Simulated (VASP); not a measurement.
# Ru: core levels, initial state, 5 variants

Ru, slab, 6 atoms in the cell. PBE, core levels, initial state; PAW potentials Ru_pv (PBE set).

| Cell | Core level of Ru (eV) | Time (s) |
|---|---|---|
| as given | 269.90 | 63 |
| last atom moved along z (Å) = 0.01 | 269.89 | 64 |
| last atom moved along z (Å) = 0.02 | 269.88 | 84 |
| last atom moved along z (Å) = 0.05 | 269.87 | 74 |
| last atom moved along z (Å) = 0.1 | 269.83 | 65 |

Limits: Levels are depths of Ru 3d below the Fermi level; the Ru sites differ; the column shows the moved one.

## Input of the first row

INCAR:
```
SYSTEM = Ru
GGA = PE
PREC = Accurate
ENCUT = 400
EDIFF = 1E-7
LREAL = .FALSE.
LASPH = .TRUE.
ALGO = Normal
NELM = 120
LWAVE = .FALSE.
LCHARG = .FALSE.
ISMEAR = 0
SIGMA = 0.02
KPAR = 4
ICORELEVEL = 1
```

KPOINTS:
```
k-points
0
Gamma
  10 10 1
```

POSCAR:
```
Ru
1.0
    2.7057993342      0.0000000000      0.0000000000
   -1.3528996671      2.3432909610      0.0000000000
    0.0000000000      0.0000000000     25.7047500000
Ru
6
Direct
    0.6666666667      0.3333333334      0.2917748665
    0.3333333333      0.6666666666      0.3750649199
    0.6666666667      0.3333333334      0.4583549733
    0.3333333333      0.6666666666      0.5416450267
    0.6666666667      0.3333333334      0.6249350801
    0.3333333333      0.6666666666      0.7082251335
```

Commands:
```
cat potpaw_PBE.64/Ru_pv/POTCAR > POTCAR
mpirun -np 4 vasp_std > vasp.out
```

VASP 6.6.1 took 63 s on 4 cores (AMD EPYC 7R43 (Zen 3)), a shared host.
